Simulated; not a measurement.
Here is an unrelaxed guess for SnPb3S4.

```cif
data_structure
_symmetry_space_group_name_H-M 'P 1'
_symmetry_Int_Tables_number 1
_cell_length_a 7.3425
_cell_length_b 7.3425
_cell_length_c 7.3425
_cell_angle_alpha 131.810
_cell_angle_beta 131.810
_cell_angle_gamma 70.529
_cell_volume 215.48
loop_
_atom_site_label
_atom_site_type_symbol
_atom_site_fract_x
_atom_site_fract_y
_atom_site_fract_z
_atom_site_occupancy
Sn1 Sn 0.00000 0.00000 0.00000 1
Pb1 Pb 0.50000 0.50000 0.00000 1
Pb2 Pb 0.75000 0.25000 0.50000 1
Pb3 Pb 0.25000 0.75000 0.50000 1
S1 S 0.75000 0.75000 0.00000 1
S2 S 0.25000 0.25000 0.00000 1
S3 S 0.50000 0.00000 0.50000 1
S4 S 0.00000 0.50000 0.50000 1
```

The calculation used DFT PBE, scalar-relativistic, plane waves, PAW. Settings: cutoff 420 eV, Γ-centred mesh 4×4×4 on the computed 8-atom cell, Gaussian smearing of 0.10 eV; no spin polarisation.

Formation energies are uncorrected and refer to the elements' standard structures at the same level. The references include grey tin.

Problem. How far from equilibrium is it?

Solution. The pressure is -0.5 GPa (the mean over three directions, positive in compression), the largest force is 0.19 eV/Å, and the energy is −0.50 eV/atom against the elements. The shortest distance is 3.00 Å.

Problem. How much does it gain on relaxing, and where does it end?

Solution. Relaxing gains under 0.1 eV/atom (the start's value is from the coarse mesh, so the gain is rough) in 6 ionic steps and ends at −0.51 eV/atom on the finer mesh. The symmetry stays I4/mmm (No. 139). The volume per atom shrinks by 1.1 %, from 26.9 to 26.6 Å³. The shortest distance goes from 3.00 Å (Pb–S and Sn–S) to 2.94 Å (Sn–S). Conventional cell: a = 5.973 Å, c = 11.944 Å. Sn has 6 S at 2.94–2.99 Å; around Pb on a site of symmetry 4/mmm lie 6 S at 2.99–3.04 Å; S on a site of symmetry 4mm is surrounded by 1 Sn at 2.94 Å and 5 Pb at 2.99–3.04 Å; 2 more sites not described.

The last run used a 10×10×10 mesh for its 8-atom cell and Gaussian smearing of 0.10 eV. These runs have no spin–orbit coupling, which can matter for Pb. The reference form of S is held partly by dispersion forces, which this level lacks. The relaxation can't lower the symmetry of the start. A later test with randomly moved atoms ended 5 meV/atom lower, in Cm at a loose tolerance, which is no clear verdict on its stability.

Wall times with 8 atoms in the input, where recorded: PBE single point, 2.5 s; PBE cell relaxation (2 runs), 34 to 45 s each. They ran on one thread of AMD EPYC 9R45 (Zen 5). Launch command: `dft run input.yaml --threads 1 --pin off --max-ram 2560MiB --backend cpu --events-out ev --progress --plain --runs-dir out`. The times give a sense of scale, and aren't a controlled comparison. The hosts were shared, so the times are rough. The program was a development build.
